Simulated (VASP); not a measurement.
# SiH₂Se₂: screened Coulomb integrals of an active space by constrained RPA

SiH₂Se₂, molecule in box, 5 atoms in the cell. PBE, constrained RPA for the effective Coulomb interaction; PAW potentials Si_GW, Se_GW, H_GW (PBE set).

Room added around the molecule (Å): 8; Target states: HOMO-1 to LUMO+1; Empty bands asked for: 382; Cutoff of the response function (eV): 80.

## Input

INCAR.step1:
```
SYSTEM = SiH2Se2
ENCUT = 420 ; PREC = Accurate
ISMEAR = -1 ; SIGMA = 0.02
LASPH = .TRUE. ; EDIFF = 1E-7
GGA = PE ; ALGO = Normal
NELM = 150 ; LWAVE = .TRUE.
LCHARG = .FALSE.
```

INCAR.step2, as INCAR.step1 but for:
```
- NELM = 150
+ NELM = 40
+ NELMIN = 12
+ NBANDS = 391
+ LOPTICS = .TRUE.
```

INCAR.step3:
```
ALGO     = CRPA           # electronic algorithm
ENCUT    = 420            # plane-wave cutoff, eV
ENCUTGW  = 80             # cutoff of the response function
GGA      = PE             # functional
ISMEAR   = -1             # smearing method
LASPH    = T              # aspherical terms in the spheres
LCHARG   = F              # write CHGCAR
LOCALIZED_BASIS= BLOCH        
LWAVE    = F              # write WAVECAR
NBANDS   = 392            # bands
NCRPA_BANDS= 8 9 10 11    
NTARGET_STATES= 8 9 10 11    
PREC     = Accurate       # precision mode
PRECFOCK = Fast         
SIGMA    = 0.02           # smearing width, eV
```

KPOINTS:
```
k-points
0
Gamma
  1 1 1
```

POSCAR:
```
SiH2Se2
1.0
   10.9700000000      0.0000000000      0.0000000000
    0.0000000000     10.8800000000      0.0000000000
    0.0000000000      0.0000000000     10.6500000000
Si Se H
1 2 2
Direct
    0.4937146700      0.5157950300      0.4419014000
    0.5896399300      0.4816314300      0.6242770000
    0.6354466700      0.3677619500      0.4344647800
    0.3645533300      0.4782215100      0.4323521100
    0.5199863300      0.6322380500      0.3757230000
```

Commands (each step's output is kept before the next begins):
```
cat potpaw_PBE.64/Si_GW/POTCAR potpaw_PBE.64/Se_GW/POTCAR potpaw_PBE.64/H_GW/POTCAR > POTCAR
cp INCAR.step1 INCAR
mpirun -np 4 vasp_std > vasp.out
cp INCAR.step2 INCAR
mpirun -np 4 vasp_std > vasp.out
cp INCAR.step3 INCAR
mpirun -np 4 vasp_std > vasp.out
```

## Result

- Screened Coulomb integral, mean over all pairs of target states (eV): 5.75
- Bare Coulomb integral, mean over all pairs (eV): 7.07
- Screened exchange between different states, mean (eV): 0.28
- Bare exchange between different states, mean (eV): 0.55

Target levels:

| Band | Energy (eV) | Occupation |
|---|---|---|
| 8 | -6.48 | 1.00 |
| 9 | -4.65 | 1.00 |
| 10 | -2.68 | 0.00 |
| 11 | -1.29 | 0.00 |

Screened density-density integrals (eV):

| Band | 8 | 9 | 10 | 11 |
|---|---|---|---|---|
| 8 | 6.21 | 6.21 | 5.77 | 5.29 |
| 9 | 6.21 | 6.49 | 5.92 | 5.17 |
| 10 | 5.77 | 5.92 | 6.40 | 5.13 |
| 11 | 5.29 | 5.17 | 5.13 | 5.91 |

Screened exchange integrals (eV):

| Band | 8 | 9 | 10 | 11 |
|---|---|---|---|---|
| 8 | 6.21 | 0.94 | 0.21 | 0.09 |
| 9 | 0.94 | 6.49 | 0.26 | 0.09 |
| 10 | 0.21 | 0.26 | 6.40 | 0.09 |
| 11 | 0.09 | 0.09 | 0.09 | 5.91 |

Bare density-density integrals (eV):

| Band | 8 | 9 | 10 | 11 |
|---|---|---|---|---|
| 8 | 7.88 | 7.90 | 7.30 | 6.12 |
| 9 | 7.90 | 8.44 | 7.70 | 5.83 |
| 10 | 7.30 | 7.70 | 8.28 | 5.75 |
| 11 | 6.12 | 5.83 | 5.75 | 7.33 |

VASP 6.6.1 took 116 s on 4 cores (AMD EPYC 9R45 (Zen 5)), a shared host.
